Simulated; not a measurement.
input.yaml

```yaml
crystal:
  lattice:
    - [3.1791479795, 0.0, 0.0]
    - [0.0, 3.1791479795, 0.0]
    - [0.0, 0.0, 3.1791479795]
  atoms:
    - { symbol: Lu, position: [0.0, 0.0, 0.0] }
hamiltonian:
  xc: rpbe
  pseudopotentials:
    kind: paw
    paw:
      Lu: "pseudopotentials/Lu.paw"
basis:
  ecutwfc: 420
  fft_grid_basis: typed
kpoints:
  mp_grid: { grid: [11, 11, 11], shift: [0, 0, 0] }
magnetization:
  spin_polarized: false
scf:
  occupations: { method: fermi_dirac, width: 0.1 }
  lower_state_search: "off"
output:
  stress: true
```

Terminal output

```
Engine: dft, aarch64-unknown-linux-gnu
Pseudopotentials: kind: paw
Pseudopotential: Lu, paw, valence charge 25, recommended cutoff 420 eV (normal) 
Functional definition: RPBE
  parameter kappa = 0.804
  parameter beta = 0.06672455060314922
  exchange = rpbe_x(kappa = kappa, mu = beta*pi^2/3)
  correlation = pbe_c(beta = beta)
Crystal: 1 atoms, lattice volume = 32.132 Å³
Basis set: ecut = 420 eV, 619 PW (Γ)
Bands: 17, of which v1, the nominal top of the filled ones, is band 13 counted from 1 (12 counted from 0)
Symmetry: 48 space group operations
Space group: Pm-3m (ITA 221), of the structure as read, at distance tolerance 3.2e-5 Å
k-points: 56 of 1331
Non-local potential: Lu, projectors of the file, l = 0: 3, l = 1: 2, l = 2: 2, l = 3: 3
PAW form: soft (Blöchl's): semilocal exchange-correlation on the pseudo side does not see the compensation charge
PAW frozen core: Lu, regenerated for the run's functional, and the local potential with it (the file was generated under x = pbe(κ = 0.804, μ = 0.2195149727645171), c = pbe(β = 0.06672455060314922))
PAW one-centre angular grid: Lu, 590 points (default); XC on 64 Gauss nodes
Initial density: superposition of atomic densities (neutral atoms: chi_scale 0, normalization atom), corrected by the library's trained network
Initial wavefunctions: pseudopotential atomic-orbital guess
Functional: x = rpbe, c = pbe(β = 0.06672455060314922)
SCF iter   1: F=—  HF=-14743.911890 eV  |F-HF|=—  |Δ(HF+E_count)|=         —  Δρ=2.62e-3  dr2=2.94e-3  ethr=1.77e-3  ⟨swp⟩=5.3  Hψ=5255  notcnv=0
SCF iter   2: F=—  HF=-14743.909708 eV  |F-HF|=—  |Δ(HF+E_count)|=   2.18e-3  Δρ=1.78e-3  dr2=6.72e-4  ethr=1.18e-5  ⟨swp⟩=3.3  Hψ=2816  notcnv=0
SCF iter   3: F=—  HF=-14743.907671 eV  |F-HF|=—  |Δ(HF+E_count)|=   2.04e-3  Δρ=7.41e-4  dr2=9.86e-5  ethr=2.69e-6  ⟨swp⟩=2.8  Hψ=2067  notcnv=0
SCF iter   4: F=—  HF=-14743.907474 eV  |F-HF|=—  |Δ(HF+E_count)|=   1.96e-4  Δρ=1.69e-4  dr2=4.57e-6  ethr=3.94e-7  ⟨swp⟩=3.2  Hψ=2133  notcnv=0
iter 5 did not close the SCF: its close was put off for the readings that it lacked (scf_convergence_deferred on its scf_iter line)
SCF iter   5: F=-14743.907475 eV  HF=-14743.907475 eV  |F-HF|=5.30e-9  |Δ(HF+E_count)|=   8.87e-7  Δρ=1.49e-5  dr2=2.61e-8  ethr=1.83e-8  ⟨swp⟩=2.2  Hψ=1757  notcnv=0
SCF iter   6: F=-14743.907475 eV  HF=-14743.907475 eV  |F-HF|=2.78e-8  |Δ(HF+E_count)|=   3.27e-8  Δρ=4.25e-6  dr2=3.60e-9  ethr=1.04e-10  ⟨swp⟩=4.2  Hψ=5207  notcnv=0
SCF 1 converged in 6 iterations: F = -14743.907475 eV  dr2 = 3.60e-9
SCF converged after 6 iterations
Free energy (F): -14743.907475 eV
Harris-Foulkes:  -14743.907475 eV  (|F-HF|=2.78e-8)
Internal energy: -14743.845343 eV  (E = F + TS)
E sigma→0 (E₀):  -14743.876409 eV
Entropy (-TS):   -0.062133 eV (-62.133 meV/atom)
Fermi energy:    12.369841 eV
--- Per-component energies (eV) ---
  E_band       = -48.360991
  E_kinetic    = 417.224729
  E_local      = -7096.241062  (includes V_loc(G=0)·N_el)
  E_nonlocal   = 576.454035
  E_hartree    = 2979.513759
  E_xc         = -217.665536
  E_vxc        = -256.961476  (∫ρ·V_xc dr)
  E_paw        = -7386.948875  (= ΣΔE_a)
  E_vpaw       = 352.140429  (= ΣTr[D̂ρ^β])
  E_aug_tail   = 0.000035  (compensation charges beyond the density's cutoff)
  E_ewald      = -4016.020771
  E_core_change = -0.161657  (= ΣΔE_core)
  E_smearing   = -0.062133  (= −TS)
  E_closure    = 0.000000  (closes the sum)
  Σ components = -14743.907475   (vs F -14743.907475, Δ=0.00e0)
--- Stress (GPa, compression-positive) ---
        2.443530       0.000000       0.000000
       -0.000000       2.443530      -0.000000
       -0.000000       0.000000       2.443530
  P = ⅓ Tr σ = 2.4435 GPa (24.435 kbar)
```

Time and hardware: the RPBE equation of state behind this took 0.91 s of wall time on 2 threads of Arm Neoverse V2. The host was shared, and the program was a development build.
